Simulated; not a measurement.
Runs of the program on TePd. The structure is hexagonal, space group P-6m2 (No. 187). The conventional cell has a = 4.035 Å, b = 4.035 Å, c = 3.938 Å, α = 90.00°, β = 90.00°, γ = 120.00°. Pd (site symmetry -6m2) has 6 Te at 3.05 Å as nearest neighbours. Te (site symmetry -6m2) is surrounded by 6 Pd at 3.05 Å. Measurements of this composition are mostly on another form, of space group No. 194.

```csv
level,spin,U,fixed moment (μB),gap on the mesh (eV),pressure (GPa),moment (μB)
LDA+U,"collinear, program default start",Pd d U = 4 eV,-,none,(a),0.00
PBEsol+U,"collinear, ferromagnetic start",Pd d U = 4 eV,-,none,-14.1,0.00
PBEsol+U,"collinear, program default start",Pd d U = 5 eV,0,-,-13.9,0.00
PBEsol+U,"collinear, program default start",Pd d U = 4 eV,-,none,-14.1,0.00
```

Alike in all rows: task single point; potentials or basis built-in PAW; cell as given; k mesh 5 × 5 × 5; cutoff (eV) 420; smearing gaussian 0.05 eV.

**Question.** Fill in the values left out.

**Answer.** (a) -15.7.

Caveats: the magnetic or orbital state may not be the lowest; the PAW data sets come from PBE, with cores solved anew for the run's functional, which leaves a small shift of forces and pressure; the U is typed as a test and isn't derived for this compound; the starting moments weren't kept (some runs); the total moment is fixed, so each spin has its own Fermi level (some runs); the thresholds are loose for stress (some runs).

A k mesh can miss the band edges, and the runs leave out spin-orbit coupling on Pd, Te.

A gap of «none» marks a metal or a gap under the smearing width.

Wall time of the runs with 2 atoms in the input: LDA+U single point, 2.1 s; PBEsol+U single point (3 runs), 2.5 to 4.7 s each. They ran on 2 threads of Arm Neoverse V2. Launch command: `dft run input.yaml --threads 2 --pin off --max-ram 5632MiB --backend cpu --events-out ev --progress --plain --runs-dir out`. The times give a sense of scale, and aren't a controlled comparison. The hosts were shared with other jobs. The program was a development build.
